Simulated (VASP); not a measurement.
# VASP inputs for InSb (strained wurtzite)

INCAR

```
NBANDS = 26
LELF = .TRUE.
SIGMA = 0.02
IBRION = -1
ISMEAR = -1
GGA = PE
NSW = 0
LREAL = .FALSE.
LWAVE = .FALSE.
LASPH = .TRUE.
EDIFF = 1E-7
ISIF = 2
NELM = 120
PREC = Accurate
LCHARG = .TRUE.
ENCUT = 520
```

KPOINTS

```
KPOINTS created by Atomic Simulation Environment
0
Gamma
6 6 4
0 0 0
```

KPOINTS_OPT

```
special points
7
Reciprocal
0.0000000000 0.0000000000 0.0000000000 1
0.5000000000 0.0000000000 0.0000000000 1
0.3333333333 0.3333333333 0.0000000000 1
0.0000000000 0.0000000000 0.5000000000 1
0.5000000000 0.0000000000 0.5000000000 1
0.3333333333 0.3333333333 0.5000000000 1
0.0000000000 0.0000000000 -0.0608720000 1
```

POSCAR

```
In Sb
 1.0000000000000000
     4.4397270112689604    0.0000000000288675    0.0000000000000000
    -2.2198635056594802    3.8449163776124471    0.0000000000000000
     0.0000000000000000    0.0000000000000000    7.7734032341999999
 In  Sb
   2   2
Cartesian
 -0.0000000000166666  2.5632775850845864  0.0452502296175436
  2.2198635056261464  1.2816387925567267  3.9319518467175421
 -0.0000000000166666  2.5632775850845864  2.8697759832074552
  2.2198635056261464  1.2816387925567267  6.7564776003074547
```

VASP ran with the recommended PBE PAW datasets (36 valence electrons in the cell).

**Question.** Predict the results.

**Answer.** gap between bands v and c -0.01 eV (bands overlap: a metal); least direct gap 0.00 eV; pressure 4.4 GPa; largest force 0.03 eV/Å.

Band v is the last that the valence electrons fill when counted band by band, and c is the next. Levels in eV from the top of v:

```tsv
point	v−1	v	c	c+1
Γ	-0.32	0.00	0.00	0.79
M	-2.32	-1.18	1.19	1.34
K	-2.82	-2.63	1.54	3.18
A	-0.57	-0.57	1.20	1.20
L	-1.85	-1.85	0.63	0.63
H	-1.95	-1.95	1.13	1.13
```

Cost: the PBE single point behind this (4 atoms in its input) took 95 s on one MPI rank of Intel Xeon Platinum 8488C. Command: `mpirun -np 1 vasp_std`. The host was shared with other jobs, which can slow a run.
